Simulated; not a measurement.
Method: DFT PBE, scalar-relativistic, plane waves, PAW. Several structures of Sr4Yb from a search were relaxed, and the powder pattern of one of them was computed from 10° to 70° in 2θ (λ = 1.5406 Å).

Cu Kα1 powder pattern (kinematic, no thermal factors).
2θ (°) (relative intensity): 10.22 (60), 14.47 (8), 22.97 (45), 25.05 (7), 26.21 (100), 27.12 (26), 29.05 (39), 29.17 (15), 30.99 (6), 32.59 (44), 32.71 (50), 34.24 (12), 35.12 (5), 37.45 (4), 38.82 (3), 40.25 (8), 43.08 (4), 44.39 (2), 44.84 (23), 45.01 (16), 45.59 (17), 46.93 (11), 48.75 (2), 49.29 (18), 50.48 (11), 50.96 (2), 51.41 (8), 51.65 (27), 52.56 (2), 52.87 (13), 53.93 (1), 54.00 (1), 57.01 (8), 57.30 (1), 58.75 (7), 58.89 (9), 60.20 (4), 60.42 (8), 60.49 (2), 61.24 (2), 62.28 (16), 62.55 (5), 63.51 (6), 64.58 (6), 65.31 (2), 65.59 (1), 69.25 (2), 69.99 (2)

Problem. Which structure gives it?
A.

```cif
data_structure
_symmetry_space_group_name_H-M 'P6_3/mmc'
_symmetry_Int_Tables_number 194
_cell_length_a 9.6037
_cell_length_b 9.6037
_cell_length_c 7.0037
_cell_angle_alpha 90.000
_cell_angle_beta 90.000
_cell_angle_gamma 120.000
_cell_volume 559.42
loop_
_atom_site_label
_atom_site_type_symbol
_atom_site_symmetry_multiplicity
_atom_site_Wyckoff_symbol
_atom_site_fract_x
_atom_site_fract_y
_atom_site_fract_z
_atom_site_occupancy
Sr1 Sr 6 h 0.80885 0.61771 0.25000 1
Sr2 Sr 2 c 0.33333 0.66667 0.25000 1
Yb1 Yb 2 a 0.00000 0.00000 0.00000 1
```

B.

```cif
data_structure
_symmetry_space_group_name_H-M 'P4/nmm:1'
_symmetry_Int_Tables_number 129
_cell_length_a 6.4240
_cell_length_b 6.4240
_cell_length_c 14.1157
_cell_angle_alpha 90.000
_cell_angle_beta 90.000
_cell_angle_gamma 90.000
_cell_volume 582.53
loop_
_atom_site_label
_atom_site_type_symbol
_atom_site_symmetry_multiplicity
_atom_site_Wyckoff_symbol
_atom_site_fract_x
_atom_site_fract_y
_atom_site_fract_z
_atom_site_occupancy
Sr1 Sr 2 a 0.00000 0.00000 0.00000 1
Sr2 Sr 2 c 0.00000 0.50000 0.49055 1
Sr3 Sr 4 f 0.00000 0.00000 0.30996 1
Yb1 Yb 2 c 0.00000 0.50000 0.16367 1
```

C.

```cif
data_structure
_symmetry_space_group_name_H-M 'P4/mcc'
_symmetry_Int_Tables_number 124
_cell_length_a 8.6512
_cell_length_b 8.6512
_cell_length_c 7.1040
_cell_angle_alpha 90.000
_cell_angle_beta 90.000
_cell_angle_gamma 90.000
_cell_volume 531.68
loop_
_atom_site_label
_atom_site_type_symbol
_atom_site_symmetry_multiplicity
_atom_site_Wyckoff_symbol
_atom_site_fract_x
_atom_site_fract_y
_atom_site_fract_z
_atom_site_occupancy
Sr1 Sr 8 m 0.35290 0.17652 0.50000 1
Yb1 Yb 2 a 0.00000 0.00000 0.75000 1
```

D.

```cif
data_structure
_symmetry_space_group_name_H-M 'P-4'
_symmetry_Int_Tables_number 81
_cell_length_a 8.0865
_cell_length_b 8.0865
_cell_length_c 4.0104
_cell_angle_alpha 90.000
_cell_angle_beta 90.000
_cell_angle_gamma 90.000
_cell_volume 262.25
loop_
_atom_site_label
_atom_site_type_symbol
_atom_site_symmetry_multiplicity
_atom_site_Wyckoff_symbol
_atom_site_fract_x
_atom_site_fract_y
_atom_site_fract_z
_atom_site_occupancy
Sr1 Sr 4 h 0.62995 0.20641 0.19029 1
Yb1 Yb 1 b 0.00000 0.00000 0.50000 1
```

Solution. C. Its strongest line, at 2θ = 26.21°, has d = λ/(2 sin θ) = 3.398 Å and is the (2 1 1) reflection of the conventional P4/mcc cell with a = 8.651 Å, c = 7.104 Å. The others have their strongest lines at 24.6° (P-4); 24.9° (P6_3/mmc); 27.3° (P4/nmm). In energy it is the lowest of those shown.

These are computed cells and needn't be stable.

Run times: 4 of the runs behind this (PBE cell relaxation; inputs of 5 to 10 atoms) needed 3.9 to 12 min of wall time each, on one thread of Intel Xeon at 2.5 GHz (Skylake/Cascade Lake). Launch command: `dft run input.yaml --threads 1 --pin off --max-ram 2560MiB --backend cpu --events-out ev --progress --plain --runs-dir out`. The hosts were shared with other jobs. The program was a development build.
